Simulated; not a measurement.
All numbers below come from DFT PBE, scalar-relativistic, plane waves, PAW. Settings: cutoff 420 eV, Γ-centred meshes spaced at most about 0.3 Å⁻¹, and about 0.25 Å⁻¹ or finer for metals (2π included), Gaussian smearing. No spin polarisation.

All energies are static (0 K, no zero-point motion).

Two relaxed structures of Sc4As3:

A.

```
CELL_PARAMETERS angstrom
-4.08910 4.08910 4.08910
4.08910 -4.08910 4.08910
4.08910 4.08910 -4.08910
ATOMIC_POSITIONS crystal
Sc 0.50000 0.00000 0.36042
Sc 0.63958 0.63958 0.63958
Sc 0.00000 0.36042 0.50000
Sc 0.36042 0.50000 0.00000
Sc 0.86042 0.50000 0.00000
Sc 0.50000 0.00000 0.86042
Sc 0.00000 0.86042 0.50000
Sc 0.13958 0.13958 0.13958
As 0.37500 0.25000 0.62500
As 0.62500 0.37500 0.25000
As 0.25000 0.62500 0.37500
As 0.75000 0.87500 0.12500
As 0.12500 0.75000 0.87500
As 0.87500 0.12500 0.75000
```

B.

```
CELL_PARAMETERS angstrom
-2.70553 2.70553 5.38414
2.70553 -2.70553 5.38414
2.70553 2.70553 -5.38414
ATOMIC_POSITIONS crystal
Sc 0.25350 0.25350 0.00000
Sc 0.74650 0.74650 0.00000
Sc 0.50000 0.00000 0.50000
Sc 0.00000 0.50000 0.50000
As 0.50000 0.50000 0.00000
As 0.75000 0.25000 0.50000
As 0.25000 0.75000 0.50000
```

Problem. Which would you expect to be lower, and how large is the difference?

Solution. A is lower, by 100 meV/atom. A has space group I-43d (No. 220), 19.5 Å³/atom and no gap on its mesh; B has space group I4/mmm (No. 139), 22.5 Å³/atom and no gap. Counting As atoms around Sc (those within 1.25 times the shortest such distance or 1.15 times the sum of covalent radii; a slash parts the counts of unlike sites), A has Sc 6 and B has Sc 4/5. The denser one is the lower, and pressure would at first widen the difference. In A, Sc has 3 As at 2.71 Å, 3 As at 2.95 Å and 3 Sc at 3.16 Å; around As lie 4 Sc at 2.71 Å and 4 Sc at 2.95 Å. In B, Sc on a site of symmetry 4mm has 5 As at 2.65–2.71 Å; Sc on a site of symmetry mmm is surrounded by 4 As at 2.69–2.71 Å; As on a site of symmetry 4/mmm has 6 Sc at 2.65–2.71 Å; 1 more site not described. Both come from invented guesses.

Cells relaxed within their symmetry can be saddle points.
